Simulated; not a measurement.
Levels of theory for Ga3Bi2N (ordering on zincblende)

All numbers come from an electronic-structure code. Non-magnetic throughout. Whether this structure exists isn't addressed.

The cell is an ordered 6-atom cell of Ga3Bi2N on the zincblende lattice (I-4m2); cell and atoms were relaxed with r2SCAN. The symmetry is I-4m2 (No. 119, tetragonal); conventional cell a = 3.935 Å, c = 18.272 Å, 23.58 Å³ an atom. Around N lie 4 Ga at 2.14 Å; around Ga lie 2 N at 2.14 Å and 2 Bi at 2.76 Å; around Bi lie 4 Ga at 2.66–2.76 Å; around Ga lie 4 Bi at 2.66 Å.

```cif
data_structure
_symmetry_space_group_name_H-M 'I-4m2'
_symmetry_Int_Tables_number 119
_cell_length_a 3.9355
_cell_length_b 3.9355
_cell_length_c 18.2724
_cell_angle_alpha 90.000
_cell_angle_beta 90.000
_cell_angle_gamma 90.000
_cell_volume 283.00
loop_
_atom_site_label
_atom_site_type_symbol
_atom_site_symmetry_multiplicity
_atom_site_Wyckoff_symbol
_atom_site_fract_x
_atom_site_fract_y
_atom_site_fract_z
_atom_site_occupancy
N1 N 2 a 0.00000 0.00000 0.00000 1
Ga1 Ga 4 f 0.00000 0.50000 0.04610 1
Bi1 Bi 4 e 0.50000 0.50000 0.15169 1
Ga2 Ga 2 d 0.50000 0.00000 0.25000 1
```

Relaxed lattice by functional, symmetry kept:
```json
{"functional": "PBE", "k mesh": "8×8×8", "a (Å)": "3.936", "c (Å)": "19.050", "volume (Å³/atom)": "24.59"}
{"functional": "r2SCAN", "k mesh": "8×8×8", "a (Å)": "3.935", "c (Å)": "18.272", "volume (Å³/atom)": "23.58"}
```

Band edges at fixed r2SCAN geometry:
```tsv
level	k mesh	gap (eV)	kind	edges	least direct gap (eV)
PBE	10×10×10	none (overlap 1.06)	–	–	–
PBE+SOC	10×10×10	none (overlap 0.69)	–	–	–
r2SCAN	10×10×10	none (overlap 1.01)	–	–	–
```
All runs use a smearing of 0.02 eV.
Wave cutoffs: 420 eV, 500 eV (r2SCAN).
Points off the special ones are mesh points or PBE's searched band edges, reused at the other levels.

r2SCAN gives no gap: the lowest nominally empty band dips 1.01 eV below the top of the last filled one (its bottom at k = (0.200, -0.300, 0.400), the top at Γ), so the cell is a metal or semimetal at this level. PBE+SOC gives no gap: the lowest nominally empty band dips 0.69 eV below the top of the last filled one (its bottom at k = (0.200, -0.300, 0.400), the top at M), so the cell is a metal or semimetal at this level.

No level opens a gap, but no hybrid is among them, and semilocal functionals can close a real gap.

Only the levels marked +SOC include spin-orbit coupling.

Coordinates of k points refer to the reciprocal vectors of the primitive cell of the runs.

Timing: 5 timed runs behind this (inputs of 6 atoms) took 35 s to 3.3 min of wall time each (median 63 s), on 2 threads of AMD EPYC 7R13 (Zen 3), plus one NVIDIA H100 GPU for one of the runs. For example: PBE band structure, 35 s on 2 threads; r2SCAN single point, 63 s on 2 threads; PBE relaxation, 2.4 min on 2 threads; r2SCAN relaxation, 3.3 min on 2 threads. Launch command of the longest: `dft run input.yaml --threads 2 --pin off --max-ram 18432MiB --backend cpu --events-out ev --progress --plain --runs-dir out`. The times give a sense of scale, and aren't a controlled comparison. The hosts were shared with other jobs. The program was a development build.
